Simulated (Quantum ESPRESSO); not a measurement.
A run of Quantum ESPRESSO 7.5:

Contents of pw.in:

```
&CONTROL
  calculation = 'scf'
  prefix = 'pwscf'
  outdir = './tmp'
  pseudo_dir = './pseudo'
  tprnfor = .true.
  tstress = .true.
  disk_io = 'nowf'
/
&SYSTEM
  ibrav = 0
  nat = 4
  ntyp = 4
  ecutwfc = 55
  ecutrho = 440
  nbnd = 36
  input_dft = 'pbesol'
  occupations = 'smearing'
  smearing = 'gaussian'
  degauss = 0.00367493
  nspin = 2
  starting_magnetization(1) = 0.3889
  starting_magnetization(2) = 0
  starting_magnetization(3) = -0.3889
  starting_magnetization(4) = -0
/
&ELECTRONS
  conv_thr = 1.6d-07
  electron_maxstep = 100
  mixing_beta = 0.7
  mixing_ndim = 20
/
ATOMIC_SPECIES
Gd1  157.2500 Gd.paw.z_18.atompaw.wentzcovitch.v1.2.upf
O1    15.9990 O.pbe-n-kjpaw_psl.0.1.UPF
Gd2  157.2500 Gd.paw.z_18.atompaw.wentzcovitch.v1.2.upf
O2    15.9990 O.pbe-n-kjpaw_psl.0.1.UPF
CELL_PARAMETERS angstrom
   3.1132995800    0.0000000000    0.0000000000
  -3.1132995800    5.3923930400    0.0000000000
   0.0000000000    0.0000000000    3.0384261400
ATOMIC_POSITIONS crystal
Gd1    0.0000000000    0.0000000000    0.0000000000
O1     0.6666666667    0.1666666667    0.5000000000
Gd2    0.0000000000    0.5000000000    0.0000000000
O2     0.6666666667    0.6666666667    0.5000000000
K_POINTS automatic
5 5 4 0 0 0
HUBBARD {atomic}
U Gd1-4f 7.0
U Gd2-4f 7.0
```

Potentials or basis: SSSP 1.3 efficiency PBE.

Launch:

```sh
$ OMP_NUM_THREADS=1 mpirun -n 2 pw.x -nk 2 -in pw.in > pw.out
```

Hardware: 2 MPI ranks on Arm Neoverse V2, with other jobs on the host.

Q: How long does it take, and how much memory?

A: Run time: 86 s on 2 MPI ranks on Arm Neoverse V2, on a shared host, peak memory 0.84 GiB a rank. Counts: scf iterations 12, k pools 2, bands 36, k points 27, g dense 53665.
